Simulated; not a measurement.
## A plane-wave run on BaGaGeH

input.yaml

```yaml
crystal:
  lattice:
    - [4.402269, 0.0, 0.0]
    - [-2.201135, 3.812481, 0.0]
    - [0.0, 0.0, 5.181146]
  atoms:
    - { symbol: Ba, position: [0.0, 0.0, 0.0] }
    - { symbol: H, position: [0.6667, 0.3333, 0.9056] }
    - { symbol: Ge, position: [0.3333, 0.6667, 0.4402] }
    - { symbol: Ga, position: [0.6667, 0.3333, 0.5585] }
  symmetry: { tolerance: 0.0003 }
kpoints:
  mp_grid: { grid: [9, 9, 7], shift: [0, 0, 0] }
magnetization:
  spin_polarized: false
scf:
  occupations: { method: fermi_dirac }
  lower_state_search: "off"
  max_iter: 200
hamiltonian:
  pseudopotentials: { kind: paw }
  xc: pbe
basis:
  ecutwfc: 420
  fft_grid_basis: typed
output:
  forces: true
  stress: true
  eigenvalues: true
  bader: true
  populations: true
  elf: true
  write_potential: true
  volumetric_format: npy
  dos:
    e_range: [-12, 8]
    de: 0.05
    projected: { site_lists: { Ba: [Ba], Ga: [Ga], Ge: [Ge], H: [H] } }
checkpoint:
  read: saved_state
```

The saved state is an earlier solution for the same cell, perhaps on another mesh. 

Excerpt of what it printed:

```
SCF iter   1: F=—  Δρ=6.64e-4  dr2=5.33e-4
SCF iter   2: F=—  Δρ=3.43e-4  dr2=1.26e-4
SCF iter   3: F=—  Δρ=1.03e-4  dr2=9.50e-6
SCF iter   4: F=—  Δρ=3.64e-5  dr2=1.58e-6
SCF iter   5: F=—  Δρ=1.08e-5  dr2=1.38e-7
SCF iter   6: F=-14045.4466 eV  Δρ=4.69e-6  dr2=2.01e-8
Free energy (F): -14045.4466 eV
Harris-Foulkes:  -14045.4466 eV  (|F-HF|=4.93e-9)
Internal energy: -14045.4441 eV  (E = F + TS)
E sigma→0 (E₀):  -14045.4454 eV
Entropy (-TS):   -0.0025 eV (-0.625 meV/atom)
Fermi energy:    8.5172 eV
--- Per-component energies (eV) ---
  E_band       = -235.3954
  E_kinetic    = 408.9017
  E_local      = -5111.0747  (includes V_loc(G=0)·N_el)
  E_nonlocal   = 899.5058
  E_hartree    = 2297.8096
  E_xc         = -322.2906
  E_vxc        = -270.6068  (∫ρ·V_xc dr)
  E_paw        = -9233.3325  (= ΣΔE_a)
  E_vpaw       = -757.7396  (= ΣTr[D̂ρ^β])
  E_aug_tail   = -0.0010  (compensation charges beyond the density's cutoff)
  E_ewald      = -2984.9624
  E_smearing   = -0.0025  (= −TS)
--- Forces (eV/Å), atoms counted from 1 ---
  atom   1  Ba     0.0000     0.0000     0.0474
  atom   2  H      0.0000     0.0000    -0.2618
  atom   3  Ge     0.0000     0.0000     0.2152
  atom   4  Ga     0.0000     0.0000    -0.0009
--- Stress (GPa, compression-positive) ---
       -0.4285       0.0000       0.0000
        0.0000      -0.4285       0.0000
        0.0000       0.0000      -0.2188
  P = ⅓ Tr σ = -0.3586 GPa (-3.586 kbar)
--- Löwdin populations: 4 sites ---
  site symbol       q [e]
     0     Ba      8.2104
     1      H      1.3205
     2     Ge     14.7168
     3     Ga     13.4522
  spilling = 0.0079 (of n_electrons = 38.0000)
--- Bader charges: 4 sites ---
  site symbol  charge [e]  shift [e]
     0     Ba      1.2437     0.0000
     1      H     -0.5439     0.0005
     2     Ge     -0.8735     0.0002
     3     Ga      0.1737     0.0003
```

Origin: a known structure type with other elements, at an estimated volume, so it need not be a known compound.

Timing: the run behind this (4 atoms in its input) needed 58 s on one thread (processor not recorded). The program was a development build.
